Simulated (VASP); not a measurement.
# Settings for Ni: band structure

Ni, Fm-3m (no. 225), 1 atom in the cell. RevPBE; PAW potentials Ni (PBE set). VASP 6.6.1.

Wanted: band energies at the path's corners within 0.1 eV.

What the run is for: bands; Route: KPOINTS_OPT.

Caution: the series after EDIFF ran at its loose choice, so their scatter is partly unfinished convergence.

Band energies at the path's corners: the two highest filled and two next bands alone, counted from the Fermi level of the mesh, whose own shifts they hold.

POSCAR:
```
Ni
1.0
    0.0000000000      1.7375729330      1.7375729330
    1.7375729330      0.0000000000      1.7375729330
    1.7375729330      1.7375729330      0.0000000000
Ni
1
Direct
    0.0000000000      0.0000000000      0.0000000000
```

The series start from Plane-wave cutoff (eV): 310; Smearing width (eV): 0.03; k-point mesh: 15 × 15 × 15; Electronic threshold (eV): 1e-6; Precision mode (PREC): Accurate; Bands in all (NBANDS): 21; Aspherical gradient terms in the spheres (LASPH): yes; Highest l that the mixer handles (LMAXMIX): 4. Each series keeps the choices made before it, and each single choice may use up half of a tolerance.

## Plane-wave cutoff (eV)

| Plane-wave cutoff (eV) | Band energies at the path's corners, largest deviation (eV) | Time (s) |
|---|---|---|
| 220 | 0.34 | 7.4 |
| 270 | 0.05 | 9.5 |
| 310 | 0.01 | 10 |
| 350 | 0.01 | 13 |
| 430 | 0.00 | 26 |
| 540 (reference) | 0.00 | 34 |

Chosen: 270, the loosest value from which every tighter one stays within half of the tolerance.

## Smearing width (eV)

| Smearing width (eV) | Band energies at the path's corners, largest deviation (eV) | Time (s) |
|---|---|---|
| 0.15 | 0.09 | 9.6 |
| 0.1 | 0.04 | 10 |
| 0.07 | 0.02 | 9.7 |
| 0.05 | 0.01 | 9.7 |
| 0.03 | 0.00 | 9.5 |
| 0.02 (reference) | 0.00 | 9.5 |

Chosen: 0.1.

These runs use the 15 × 15 × 15 mesh, and narrower widths need denser meshes.

## k-point mesh

| k-point mesh | Band energies at the path's corners, largest deviation (eV) | Time (s) |
|---|---|---|
| 6 × 6 × 6 | 0.12 | 4.9 |
| 7 × 7 × 7 | 0.06 | 5.2 |
| 9 × 9 × 9 | 0.08 | 5.7 |
| 12 × 12 × 12 | 0.01 | 7.4 |
| 15 × 15 × 15 | 0.02 | 10 |
| 18 × 18 × 18 | 0.00 | 14 |
| 21 × 21 × 21 (reference) | 0.00 | 17 |

Chosen: 12 × 12 × 12.

## Electronic threshold (eV)

| Electronic threshold (eV) | Band energies at the path's corners, largest deviation (eV) | Time (s) |
|---|---|---|
| 0.001 | 0.00 | 6.0 |
| 0.0001 | 0.00 | 6.7 |
| 1e-5 | 0.00 | 7.0 |
| 1e-6 | 0.00 | 7.4 |
| 1e-7 (reference) | 0.00 | 7.7 |

Chosen: 0.001.

## Precision mode (PREC)

| Precision mode (PREC) | Band energies at the path's corners, largest deviation (eV) | Time (s) |
|---|---|---|
| SingleN | 0.02 | 4.6 |
| Normal | 0.00 | 4.5 |
| Accurate (reference) | 0.00 | 6.0 |

Chosen: SingleN.

## Bands in all (NBANDS)

| Bands in all (NBANDS) | Band energies at the path's corners, largest deviation (eV) | Time (s) |
|---|---|---|
| 12 | 0.00 | 3.0 |
| 13 | 0.00 | 3.2 |
| 14 | 0.00 | 3.4 |
| 16 | 0.00 | 4.0 |
| 21 | 0.00 | 4.6 |
| 31 (reference) | 0.00 | 6.7 |

Chosen: 12.

## Aspherical gradient terms in the spheres (LASPH)

| Aspherical gradient terms in the spheres (LASPH) | Band energies at the path's corners, largest deviation (eV) | Time (s) |
|---|---|---|
| no | 0.04 | 2.3 |
| yes (reference) | 0.00 | 3.0 |

Chosen: no.

## Highest l that the mixer handles (LMAXMIX)

| Highest l that the mixer handles (LMAXMIX) | Band energies at the path's corners, largest deviation (eV) | Time (s) |
|---|---|---|
| 2 | 0.00 | 2.3 |
| 4 | 0.00 | 2.3 |
| 6 (reference) | 0.00 | 2.3 |

Chosen: 2.

## All choices together

| Input | Band energies at the path's corners, largest deviation (eV) | Time (s) |
|---|---|---|
| the program's defaults (naive) | 0.13 | 2.4 |
| chosen settings | 0.07 | 2.3 |
| reference settings throughout | 0.00 | 101 |

The tolerance is met.

## The input

INCAR:
```
SYSTEM = Ni
  ALGO = Normal
  EDIFF = 0.001
  ENCUT = 270
  GGA = RE
  GGA_COMPAT = .FALSE.
  ISMEAR = -1
  ISPIN = 2
  LASPH = .FALSE.
  LCHARG = .FALSE.
  LMAXMIX = 2
  LORBIT = 11
  LREAL = .FALSE.
  LWAVE = .FALSE.
  MAGMOM = 1
  NBANDS = 12
  NELM = 200
  PREC = SingleN
  SIGMA = 0.1
```

KPOINTS:
```
Automatic mesh
0
Gamma
  12 12 12
  0 0 0
```

KPOINTS_OPT:
```
path GXWKGLUWLK,UX
12
line-mode
reciprocal
 0.0000000000  0.0000000000  0.0000000000  G
 0.5000000000  0.0000000000  0.5000000000  X

 0.5000000000  0.0000000000  0.5000000000  X
 0.5000000000  0.2500000000  0.7500000000  W

 0.5000000000  0.2500000000  0.7500000000  W
 0.3750000000  0.3750000000  0.7500000000  K

 0.3750000000  0.3750000000  0.7500000000  K
 0.0000000000  0.0000000000  0.0000000000  G

 0.0000000000  0.0000000000  0.0000000000  G
 0.5000000000  0.5000000000  0.5000000000  L

 0.5000000000  0.5000000000  0.5000000000  L
 0.6250000000  0.2500000000  0.6250000000  U

 0.6250000000  0.2500000000  0.6250000000  U
 0.5000000000  0.2500000000  0.7500000000  W

 0.5000000000  0.2500000000  0.7500000000  W
 0.5000000000  0.5000000000  0.5000000000  L

 0.5000000000  0.5000000000  0.5000000000  L
 0.3750000000  0.3750000000  0.7500000000  K

 0.6250000000  0.2500000000  0.6250000000  U
 0.5000000000  0.0000000000  0.5000000000  X
```

Commands:
```
cat potpaw_PBE.64/Ni/POTCAR > POTCAR
mpirun -np 1 vasp_std > vasp.out
```

The chosen input took VASP 6.6.1 2.3 s on 1 core (Intel Xeon 6975P-C (Granite Rapids)), a shared host.

## An input that fails: mixing far too strong

VASP's message: ERROR FEXCF: supplied exchange-correlation table is too small, maximal index : 4150.

Changes against the starting input:
```
- NELM = 200
+ NELM = 93
+ IMIX = 1
+ AMIX = 2.0
+ BMIX = 0.0001
```
